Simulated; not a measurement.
ZrO₂ in the fluorite structure, relaxed with r2SCAN: it is cubic, Fm-3m (No. 225); conventional cell a = 5.089 Å, 10.99 Å³ an atom. Zr has 8 O at 2.20 Å; O has 4 Zr at 2.20 Å. One-shot G0W0@PBE on a 4×4×4 mesh (contour deformation, no spin-orbit coupling), from a PBE gap of 3.361 eV over the mesh points (the G0W0 gap is indirect on the mesh); the number N of bands summed and the screening cutoff rise together. No spin polarisation and no zero-point or thermal motion.

```tsv
N	cutoff (eV)	1000/N	G0W0 gap (eV)
65	80	15.385	4.639
135	140	7.407	4.741
```

**Lay a straight line in 1000/N through these rows.** The slope is -0.0128 eV per unit of 1000/N and the intercept 4.836 eV.

**Predict the gap at N = 239 (210 eV).** 4.836 + (-0.0128) × 4.184 = 4.782 eV; the run gives 4.846 eV, +0.064 eV from the line.

**With that run's result added, what limit do the last two rows suggest?** Their slope is (4.846 − 4.741)/(4.184 − 7.407) = -0.0326, which meets 1/N = 0 at 4.98 eV, against 4.836 eV from the first line. The slope steepens, so 1/N isn't yet asymptotic and the true limit probably lies higher still; the k mesh isn't extrapolated.

Time and hardware: 3 timed runs behind this (inputs of 3 atoms) took 3.2 to 26 s of wall time each, on 2 threads of Arm Neoverse V2. Launch command: `dft run input.yaml --threads 2 --pin off --max-ram 3686MiB --backend cpu --events-out ev --progress --plain --runs-dir out`. The hosts were shared, and the program was a development build.
